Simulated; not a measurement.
A crystal relaxed with r2SCAN has space group P-4m2 (No. 115) and a = 4.181 Å, c = 11.758 Å.

| atom | site | x | y | z |
| --- | --- | --- | --- | --- |
| As | 2g | 0.5000 | 0.0000 | 0.1159 |
| Xx | 1b | 0.5000 | 0.5000 | 0.0000 |
| Xx | 2e | 0.0000 | 0.0000 | 0.7677 |
| Sb | 2g | 0.5000 | 0.0000 | 0.6337 |
| Xx | 1c | 0.5000 | 0.5000 | 0.5000 |

r2SCAN gives a direct gap of 0.42 eV at Γ. The HSE06 gap is direct at Γ: 0.81 eV. Meshes: r2SCAN 6×6×2, HSE06 4×4×2.

Question: Which element is Xx?
A. In
B. Ga
C. B
D. Tl

Answer: B. Xx is Ga: Ga2SbAs, ordered on the zincblende lattice (P-4m2) with 8 atoms a cell. Around As lie 4 Ga at 2.50 Å; around Ga lie 4 As at 2.50 Å; around Ga lie 2 As at 2.50 Å and 2 Sb at 2.62 Å; around Sb lie 4 Ga at 2.62 Å; around Ga lie 4 Sb at 2.62 Å.

Values at 0 K without nuclear motion; spin polarisation is off, and the phase may be a hypothetical one.

No spin-orbit coupling is included; it can move band edges with weight on the heavy atoms by tenths of an eV.

The meshes of the hybrids are coarse, so their gaps aren't converged to the digits shown.

Run times: 5 timed runs behind this (inputs of 8 atoms) took 16 s to 2.6 min of wall time each (median 37 s), on 4 threads of Arm Neoverse V2. For example: r2SCAN single point, 16 s; r2SCAN relaxation, 49 s; HSE06 single point, 2.6 min. This isn't a like-for-like benchmark. The hosts were shared, and the program was a development build.
